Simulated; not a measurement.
CdO (zincblende), relaxed with r2SCAN in a plane-wave code. The symmetry is F-43m (No. 216, cubic); a = 5.071 Å in the conventional setting, 16.30 Å³ an atom. Cd is surrounded by 4 O at 2.20 Å; O is surrounded by 4 Cd at 2.20 Å.

The axes x, y and z are those of this cell:
```
Cd O
1.0
     0.00000    2.53572    2.53572
     2.53572    0.00000    2.53572
     2.53572    2.53572    0.00000
Cd O
1 1
Cartesian
  0.0000 0.0000 0.0000
  1.2679 1.2679 1.2679
```

Unstrained: With HSE06 the gap is 0.990 eV and direct, at Γ. Meshes: HSE06 6×6×6. Strains are changes of length per length. After each strain the atoms were relaxed again with r2SCAN within the symmetry that the strain leaves, so tilts or polar shifts that break it weren't tested; points keep the names that they have in the unstrained zone. Note: simulated data, non-magnetic, for a generated structure that need not be the stable one.

Q: For epitaxial -1.0 % in the xy plane, how far does the free direction move, and what happens to the gap?

A: The normal strain at zero normal stress is +1.78 %, 1.78 of the in-plane strain with the sign turned. HSE06: the gap goes from 0.990 to 0.970 eV (-0.020 eV); with HSE06 the top three valence levels at Γ, degenerate before, become 2+1 from the top over 67 meV.

Q: Estimate what uniaxial +3.0 % along z, other directions held does to the gap.

A: HSE06: the gap goes from 0.990 to 0.961 eV (-0.029 eV); with HSE06 the top three valence levels at Γ, degenerate before, become 2+1 from the top over 69 meV.

Q: Estimate what isotropic +1.0 % on every length does to the gap.

A: HSE06: the gap goes from 0.990 to 0.983 eV (-0.007 eV).

Q: Apply uniaxial -5.0 % along [111], other directions held. How far does the gap move, against the unstrained cell?

A: HSE06: the gap goes from 0.990 to 0.976 eV (-0.014 eV); with HSE06 the top three valence levels at Γ, degenerate before, become 2+1 from the top over 43 meV.

Q: Apply isotropic +4.0 % on every length. How far does the gap move, against the unstrained cell?

A: HSE06: the gap goes from 0.990 to 0.936 eV (-0.054 eV).

Spin-orbit coupling is left out.

The meshes of the hybrids are coarse, so their gaps aren't converged to the digits shown.

The splittings at Γ are without spin-orbit coupling, which regroups them where it is of like size or larger.

Timing: 6 timed runs behind this (HSE06 single point; inputs of 2 atoms) needed 28 to 40 s of wall time each (median 35 s), on 4 threads of AMD EPYC 7R43 (Zen 3). Launch command: `dft run input.yaml --threads 4 --pin off --max-ram 4608MiB --backend cpu --events-out ev --progress --plain --runs-dir out`. The hosts were shared, so the times are rough. The program was a development build.
